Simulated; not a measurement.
Zincblende BeSe was relaxed with r2SCAN, strained in 3 ways (changes of length per length), its atoms relaxed again with r2SCAN, and run with PBE in a plane-wave code. Calculated for a static, non-magnetic cell.

Uniaxial +1.03 % along x, other directions held. Input:
```yaml
crystal:
  lattice:
    - [0.0, 2.5810353763, 2.5810353763]
    - [2.6076200407, 0.0, 2.5810353763]
    - [2.6076200407, 2.5810353763, 0.0]
  atoms:
    - { symbol: Be, position: [0.0, 0.0, 0.0] }
    - { symbol: Se, position: [0.25, 0.25, 0.25] }
kpoints:
  mp_grid: { grid: [8, 8, 8] }
  band_path:
    path:
      - [0.0, 0.0, 0.0]
      - [-0.5, -0.5, 0.0]
      - [-0.375, -0.375, 0.25]
      - [-0.375, 0.0, 0.375]
      - [0.0, 0.0, 0.5]
      - [-0.5, -0.25, 0.25]
    npoints: 1
hamiltonian:
  xc: pbe
scf:
  occupations: { method: fermi_dirac, width: 0.02 }
  n_extra_bands: 4
output:
  forces: true
  stress: true
  eigenvalues: true
```

Main results, then levels in eV from the Fermi energy at the points of the path (names of the unstrained zone, bands numbered from 0):
```
Crystal: 2 atoms, lattice volume = 34.743 Å³
Basis set: ecut = 420 eV, 661 PW (Γ)
Symmetry: 8 space group operations
Space group: I-4m2 (ITA 119)
k-points: 59 of 512 (time reversal used)
Free energy (F): -5563.436663 eV
Fermi energy:    8.043162 eV
--- Stress (GPa, compression-positive) ---
       -0.628214       0.000000       0.000000
        0.000000       0.189671       0.000000
        0.000000       0.000000       0.189671
  P = ⅓ Tr σ = -0.0830 GPa (-0.830 kbar)
```
```tsv
point	band_5	band_6	band_7	band_8	band_9	band_10	band_11
Γ	-15.004	-1.374	-1.318	-1.318	2.877	3.682	3.682
X	-13.261	-6.281	-3.949	-3.933	1.318	2.856	10.216
U	-13.284	-5.877	-5.241	-3.514	2.415	5.416	8.261
K	-13.284	-5.877	-5.241	-3.514	2.415	5.416	8.261
L	-13.714	-6.906	-2.426	-2.336	2.926	4.609	4.681
W	-13.231	-5.650	-5.033	-4.524	4.722	5.634	5.966
```

PBE gives an indirect gap of 2.64 eV, from Γ to X; the least direct gap is 4.20 eV at Γ. The mean pressure is -0.08 GPa (compression positive), so PBE would shrink the cell's volume.

Biaxial -3.34 % in x and y, z held. These blocks change:
```yaml
crystal:
  lattice:
    - [0.0, 2.4948287947, 2.5810353763]
    - [2.4948287947, 0.0, 2.5810353763]
    - [2.4948287947, 2.4948287947, 0.0]
  atoms:
    - { symbol: Be, position: [0.0, 0.0, 0.0] }
    - { symbol: Se, position: [0.25, 0.25, 0.25] }
```

```
Crystal: 2 atoms, lattice volume = 32.130 Å³
Basis set: ecut = 420 eV, 617 PW (Γ)
Symmetry: 8 space group operations
Space group: I-4m2 (ITA 119)
k-points: 59 of 512 (time reversal used)
Free energy (F): -5563.379868 eV
Fermi energy:    8.995066 eV
--- Stress (GPa, compression-positive) ---
        7.710969       0.000000       0.000000
        0.000000       7.710969       0.000000
        0.000000       0.000000       4.725254
  P = ⅓ Tr σ = 6.7157 GPa (67.157 kbar)
```
```tsv
point	band_5	band_6	band_7	band_8	band_9	band_10	band_11
Γ	-15.431	-1.383	-1.176	-1.176	3.551	3.751	3.751
X	-13.526	-6.774	-3.923	-3.923	1.435	3.152	10.924
U	-13.498	-6.286	-5.561	-3.450	2.671	6.021	8.778
K	-13.414	-6.108	-5.591	-3.731	2.354	5.536	8.646
L	-13.937	-7.325	-2.573	-2.240	3.236	4.673	4.887
W	-13.404	-5.922	-5.327	-4.822	5.076	6.269	6.295
```

PBE gives an indirect gap of 2.35 eV, from Γ to X (0, -1/2, -1/2); the least direct gap is 4.73 eV at Γ. With the atoms held, the mean pressure is +6.72 GPa (compression positive).

Epitaxial +2.3 % in the xy plane, free normal strain -1.84 %. These blocks change:
```yaml
crystal:
  lattice:
    - [0.0, 2.64039919, 2.5335443254]
    - [2.64039919, 0.0, 2.5335443254]
    - [2.64039919, 2.64039919, 0.0]
  atoms:
    - { symbol: Be, position: [0.0, 0.0, 0.0] }
    - { symbol: Se, position: [0.25, 0.25, 0.25] }
```

```
Crystal: 2 atoms, lattice volume = 35.326 Å³
Basis set: ecut = 420 eV, 693 PW (Γ)
Symmetry: 8 space group operations
Space group: I-4m2 (ITA 119)
k-points: 59 of 512 (time reversal used)
Free energy (F): -5563.425472 eV
Fermi energy:    7.833785 eV
--- Stress (GPa, compression-positive) ---
       -2.297510       0.000000       0.000000
        0.000000      -2.297510       0.000000
        0.000000       0.000000       0.680382
  P = ⅓ Tr σ = -1.3049 GPa (-13.049 kbar)
```
```tsv
point	band_5	band_6	band_7	band_8	band_9	band_10	band_11
Γ	-14.900	-1.404	-1.404	-1.203	2.747	3.645	3.725
X	-13.128	-6.043	-4.053	-4.053	1.203	2.633	10.110
U	-13.189	-5.696	-5.155	-3.637	2.230	5.066	8.186
K	-13.267	-5.882	-5.138	-3.336	2.580	5.616	8.026
L	-13.649	-6.800	-2.527	-2.186	2.815	4.488	4.847
W	-13.174	-5.600	-4.920	-4.439	4.591	5.534	5.797
```

With PBE the valence top lies at Γ and the conduction bottom at X, 2.41 eV higher; the smallest vertical gap, at Γ, is 3.95 eV. With the atoms held, the mean pressure is -1.30 GPa (compression positive).

The runs are scalar-relativistic, without spin-orbit coupling.

Timing: 3 timed runs behind this (PBE single point; inputs of 2 atoms) took 1.1 s of wall time each, on 4 threads (processor not recorded). The program was a development build.
